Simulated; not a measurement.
## A series in volume scale on CdO

All results are calculated. Periodic Kohn-Sham DFT of a crystal at fixed atoms, scaled to volume_scale times the given cell; pressure positive in compression, energy less spherical unpolarised free atoms, largest_vzz the field gradient of largest size among the nuclei.

The cell before it is scaled or strained (space group F-43m, No. 216):
```
cell vectors (Å)
   0.0000     2.5671     2.5671
   2.5671     0.0000     2.5671
   2.5671     2.5671     0.0000
atoms (fractions of the cell vectors)
Cd  0.00000  0.00000  0.00000
O   0.25000  0.25000  0.25000
```

Settings of every row: method all-electron LAPW; functional PBE; relativity scalar; k mesh 13x13x13; filling fermi-dirac; smearing width 0.05 eV; basis error target 0.5 meV/atom; nucleus gaussian.

Atom start moment: 0 on all atoms.

Limits: the cell comes from a prototype or a list of computed structures and needn't be the stable phase.

| row | volume scale | V (Å³/atom) | energy less free atoms (eV/atom) | pressure (GPa) |
| --- | --- | --- | --- | --- |
| 1 | 0.95 | 16.071 | -3.8597 | 5.439 |
| 2 | 0.975 | 16.494 | ? | ? |
| 3 | 1 | 16.917 | -3.8736 | 0.077 |
| 4 | 1.025 | 17.34 | -3.8709 | -2.086 |
| 5 | 1.05 | 17.763 | -3.8629 | -3.963 |

Question: what energy less free atoms and pressure should row 2 give?

Worked fit of energy less free atoms. Take u = (V_r/V)^(2/3) − 1 with V_r = 17.129 Å³ an atom, which is twice the finite (Eulerian) strain; such expansions in the strain, on which the Birch-Murnaghan equation of state is built, carry the rest volume and the bulk modulus. The shown rows have u = 0.04342, 0.00834, -0.00813, -0.02394. Least squares give energy less free atoms = −3.87297 − 0.1629 × u + 10.787 × u² eV/atom; a straight line predicts inner rows, each left out in turn, worse (root mean square 0.0075 against 6.5e-05 eV/atom). All shown rows lie on it to the printed digit. Its lowest point lies at u = 0.0076, or V = 16.94 Å³ an atom, and the curvature there gives the bulk modulus at fixed shape and fractions, B = (4/9)(1 + u)² E″(u)/V = 92.1 GPa. The withheld row has u = 0.0255, so the fit gives −3.87297 − 0.1629 × (0.0255) + 10.787 × (0.0255)² = -3.8701 eV/atom.

The calculation gave -3.8702 eV/atom. The fit lies 0.0001 eV/atom (0.72 % of the column's range) above it, one unit of the last digit.

Worked fit of pressure. Take u = (V_r/V)^(2/3) − 1 with V_r = 17.129 Å³ an atom, which is twice the finite (Eulerian) strain; such expansions in the strain, on which the Birch-Murnaghan equation of state is built, carry the rest volume and the bulk modulus. The shown rows have u = 0.04342, 0.00834, -0.00813, -0.02394. Least squares give pressure = −1.0465 + 131.577 × u + 409.56 × u² GPa; a straight line predicts inner rows, each left out in turn, worse (root mean square 0.28 against 0.0065 GPa). The rows lie off it by 0.000, -0.002, 0.003, -0.001. The pressure vanishes at u = 0.0078, or V = 16.93 Å³ an atom, and there the bulk modulus at fixed shape and fractions is B = −V dP/dV = (2/3)(1 + u) dP/du = 92.7 GPa. The withheld row has u = 0.0255, so the fit gives −1.0465 + 131.577 × (0.0255) + 409.56 × (0.0255)² = 2.575 GPa.

The calculation gave 2.568 GPa. The fit lies 0.007 GPa (0.074 % of the column's range) above it; its largest miss of a shown row is 0.003 GPa.

Cost: 5 timed runs behind this (inputs of 2 atoms) took 34 to 50 s of wall time each (median 36 s), on one thread of Arm Neoverse V2. Launch command: `dft run input.yaml --threads 1 --pin off --max-ram 2048MiB --backend cpu --events-out ev --progress --plain --runs-dir out`. The hosts were shared, so the times are rough. The program was a development build.
